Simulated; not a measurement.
Theory: DFT PBE, scalar-relativistic, plane waves, PAW. All cells share a 420 eV cutoff and Γ-centred k meshes spaced about 0.3 Å⁻¹ or finer (0.25 for metals, 2π included). No spin polarisation.

These are static total energies at zero pressure.

Two forms of Si5Mo2 were relaxed alike.

A.

```
CELL_PARAMETERS angstrom
5.03786 0.00000 0.00000
-2.51893 4.36292 0.00000
0.00000 0.00000 4.47978
ATOMIC_POSITIONS crystal
Si 0.00000 0.00000 0.25489
Si 0.00000 0.00000 0.74511
Si 0.50000 0.00000 0.00000
Si 0.00000 0.50000 0.00000
Si 0.50000 0.50000 0.00000
Mo 0.33333 0.66667 0.50000
Mo 0.66667 0.33333 0.50000
```

B.

```
CELL_PARAMETERS angstrom
2.06485 1.19214 6.74132
-2.06485 1.19214 6.74132
0.00000 -2.38428 6.74132
ATOMIC_POSITIONS crystal
Si 0.20327 0.20327 0.20327
Si 0.79673 0.79673 0.79673
Si 0.32555 0.32555 0.32555
Si 0.67445 0.67445 0.67445
Si 0.50000 0.50000 0.50000
Mo 0.06917 0.06917 0.06917
Mo 0.93083 0.93083 0.93083
```

Problem. Which is lower in energy, and by how much?

Solution. B is lower, by 41 meV/atom. A has space group P6/mmm (No. 191), 14.1 Å³/atom and no gap on its mesh; B has space group R-3m (No. 166), 14.2 Å³/atom and no gap. Counting Si atoms around Mo (those within 1.25 times the shortest such distance or 1.15 times the sum of covalent radii, 1.27 where that leaves under three; a plus sign parts nearer from farther groups), A has Mo 6+6 and B has Mo 13. A holds Si–Si nets (shortest 2.20 Å); B holds Si–Si bonds in all directions (shortest 2.40 Å). Even the lower one lies +0.30 eV/atom against the reference forms of the elements (uncorrected), so neither is stable at this level. Both come from trial cells of a structure search, whose lowest cell (P1, 15.6 Å³/atom) lies 0.40 eV/atom below the lower of the two.

Trial moments fell under 0.15 μB along the way in P6/mmm and R-3m; another start might hold them. Cells relaxed within their symmetry can be saddle points. Some types were kept out of the candidates beforehand, so the set may lack a known form.

Wall times with 7 atoms in the input, where recorded: PBE single point (2 runs), 16 to 23 s each; PBE cell relaxation (3 runs), 31 s to 4.1 min each. They ran on one thread of Arm Neoverse V2. Launch command: `dft run input.yaml --threads 1 --pin off --max-ram 2560MiB --backend cpu --events-out ev --progress --plain --runs-dir out`. The times give a sense of scale, and aren't a controlled comparison. The hosts were shared, so the times are rough. The program was a development build.
